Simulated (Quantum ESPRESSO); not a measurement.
A calculation with Quantum ESPRESSO 7.5 of CuO (ASE script, structure from a P1 CIF):

The input run.py:

```python
import numpy as np
from ase.calculators.espresso import Espresso, EspressoProfile
from ase.io import read

atoms = read('CuO.cif')

input_data = {
    'control': {'calculation': 'scf', 'prefix': 'pwscf', 'outdir': './tmp', 'tprnfor': True, 'tstress': True, 'disk_io': 'nowf'},
    'system': {'ecutwfc': 55.0, 'ecutrho': 440.0, 'nbnd': 15, 'occupations': 'smearing', 'smearing': 'fd', 'degauss': 0.00367493},
    'electrons': {'conv_thr': 4e-10, 'electron_maxstep': 120, 'mixing_beta': 0.5},
}
pseudopotentials = {'Cu': 'Cu.paw.z_11.ld1.psl.v1.0.0-low.upf', 'O': 'O.pbe-n-kjpaw_psl.0.1.UPF'}
profile = EspressoProfile(command='pw.x', pseudo_dir='pseudo')
dft = Espresso(profile=profile, input_data=input_data, pseudopotentials=pseudopotentials, kpts=(11, 11, 10), koffset=(0, 0, 0))
atoms.calc = dft

print(f'energy {atoms.get_potential_energy():.8f} eV')
print('forces (eV/A)')
print(np.round(atoms.get_forces(), 6))
print('stress (eV/A^3, Voigt)')
print(np.round(atoms.get_stress(), 8))
print(f'Fermi level {dft.get_fermi_level():.4f} eV')
```

The input CuO.cif:

```cif
data_CuO
_cell_length_a 2.83632511
_cell_length_b 2.83632511
_cell_length_c 2.76811278
_cell_angle_alpha 90.00000000
_cell_angle_beta 90.00000000
_cell_angle_gamma 119.99999990
_space_group_name_H-M_alt 'P1'
_space_group_name_Hall 'P 1'
_space_group_IT_number 1
loop_
_space_group_symop_operation_xyz
'x,y,z'
loop_
_atom_site_label
_atom_site_type_symbol
_atom_site_symmetry_multiplicity
_atom_site_Wyckoff_symbol
_atom_site_fract_x
_atom_site_fract_y
_atom_site_fract_z
_atom_site_occupancy
Cu1 Cu 1 a 0.0000000000 0.0000000000 0.0000000000 1
O1 O 1 a 0.6666666667 0.3333333333 0.5000000000 1
```

Potentials or basis: SSSP 1.3 efficiency PBE.

Run with:

```console
$ OMP_NUM_THREADS=1 python run.py
```

Measurements of this composition are mostly on another form, of space group No. 15.

Write the same calculation in another form: native input, structure typed inline.

As run:

The input pw.in:

```
&CONTROL
  calculation = 'scf'
  prefix = 'pwscf'
  outdir = './tmp'
  pseudo_dir = './pseudo'
  tprnfor = .true.
  tstress = .true.
  disk_io = 'nowf'
/
&SYSTEM
  ibrav = 0
  nat = 2
  ntyp = 2
  ecutwfc = 55
  ecutrho = 440
  nbnd = 15
  occupations = 'smearing'
  smearing = 'fd'
  degauss = 0.00367493
/
&ELECTRONS
  conv_thr = 4d-10
  electron_maxstep = 120
  mixing_beta = 0.5
/
ATOMIC_SPECIES
Cu    63.5460 Cu.paw.z_11.ld1.psl.v1.0.0-low.upf
O     15.9990 O.pbe-n-kjpaw_psl.0.1.UPF
CELL_PARAMETERS angstrom
   2.8363251100    0.0000000000    0.0000000000
  -1.4181625500    2.4563296000    0.0000000000
   0.0000000000    0.0000000000    2.7681127800
ATOMIC_POSITIONS crystal
Cu     0.0000000000    0.0000000000    0.0000000000
O      0.6666666667    0.3333333333    0.5000000000
K_POINTS automatic
11 11 10 0 0 0
```

Potentials or basis: SSSP 1.3 efficiency PBE.

Launch:

```sh
$ OMP_NUM_THREADS=1 pw.x -in pw.in > pw.out
```

Both were run:

|  | ASE script, structure from a P1 CIF | native input, structure typed inline |
| --- | --- | --- |
| Pressure | -1.0 GPa | -1.0 GPa |
| Band gap on the k mesh | none (metal or under the smearing width) | none (metal or under the smearing width) |

Keys that steer only the numerical path or the files written may differ.

Caveat: an odd number of electrons without spin polarisation forces a metal; a magnetic or distorted state may lie lower; the run has no spin polarisation; semilocal functionals often make such compounds metallic where correlation or magnetic order opens a gap, which also shifts bond lengths.

Of two timed runs behind this (PBE single point; inputs of 2 atoms), the shorter needed 21 s of wall time and the longer 27 s, on one thread of Intel Xeon at 2.7 GHz. The hosts were shared with other jobs, which can slow a run.
